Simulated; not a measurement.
Computed with DFT PBE, scalar-relativistic, plane waves, PAW. All cells share a 420 eV cutoff and Γ-centred k meshes spaced about 0.3 Å⁻¹ or finer (0.25 for metals, 2π included). No spin polarisation.

All energies are static (0 K, no zero-point motion).

Two forms of Ga2PtCl4 were relaxed alike.

A.

```yaml
crystal:
  lattice:
    - [-2.54309, 2.54309, 7.10364]
    - [2.54309, -2.54309, 7.10364]
    - [2.54309, 2.54309, -7.10364]
  atoms:
    - { symbol: Ga, position: [0.36671, 0.36671, 0.00000] }
    - { symbol: Ga, position: [0.63329, 0.63329, 0.00000] }
    - { symbol: Pt, position: [0.00000, 0.00000, 0.00000] }
    - { symbol: Cl, position: [0.00000, 0.50000, 0.50000] }
    - { symbol: Cl, position: [0.50000, 0.00000, 0.50000] }
    - { symbol: Cl, position: [0.16705, 0.16705, 0.00000] }
    - { symbol: Cl, position: [0.83295, 0.83295, 0.00000] }
```

B.

```yaml
crystal:
  lattice:
    - [4.48292, 0.00000, 0.00000]
    - [0.00000, 5.32158, 5.08242]
    - [0.00000, -5.32158, 5.08242]
  atoms:
    - { symbol: Ga, position: [0.50000, 0.56675, 0.99016] }
    - { symbol: Ga, position: [0.50000, 0.99016, 0.56675] }
    - { symbol: Pt, position: [0.00000, 0.10202, 0.10202] }
    - { symbol: Cl, position: [0.00000, 0.32162, 0.88578] }
    - { symbol: Cl, position: [0.50000, 0.66423, 0.66423] }
    - { symbol: Cl, position: [0.50000, 0.03945, 0.03945] }
    - { symbol: Cl, position: [0.00000, 0.88578, 0.32162] }
```

Question: Which is lower in energy, and by how much?

Answer: B is lower, by 29 meV/atom. A has space group I4/mmm (No. 139), 26.3 Å³/atom and no gap on its mesh; B has space group Amm2 (No. 38), 34.6 Å³/atom and a gap of 0.32 eV. Counting Cl atoms around Ga and Pt (those within 1.25 times the shortest such distance or 1.15 times the sum of covalent radii; a plus sign parts nearer from farther groups; the shortest distance is added where it is long for a bond), A has Ga 1+4 from 2.8 Å, Pt 6 and B has Ga 1+2, Pt 4. Both come from trial cells of a structure search, whose lowest cell (P4/mmm, 27.9 Å³/atom) lies 96 meV/atom below the lower of the two.

The k mesh leaves some 4 meV/atom of noise in the energy of each metallic cell. No dispersion correction is applied, so the spacing and binding between layers, chains or molecules are poorly described (I4/mmm, Amm2), and this can change margins and order among such cells. These runs have no spin–orbit coupling, which can matter for Pt. Kohn–Sham gaps at this level usually fall short of measured ones. Trial moments fell under 0.15 μB along the way in I4/mmm and Amm2; another start might hold them. Small gaps are read on the mesh alone, and bands can cross between its points. With atoms moved at random, B came back. A had no clear such test and can be a saddle point. Some structure types and database cells were kept out of the candidates from the start, so a known form may be missing.

Wall times with 7 atoms in the input, where recorded: PBE single point (4 runs), 13 to 21 s each; PBE cell relaxation (3 runs), 20 to 35 s each. They ran on one thread of AMD EPYC 9R45 (Zen 5). Launch command: `dft run input.yaml --threads 1 --pin off --max-ram 2560MiB --backend cpu --events-out ev --progress --plain --runs-dir out`. This isn't a like-for-like benchmark. The hosts were shared, and the program was a development build.
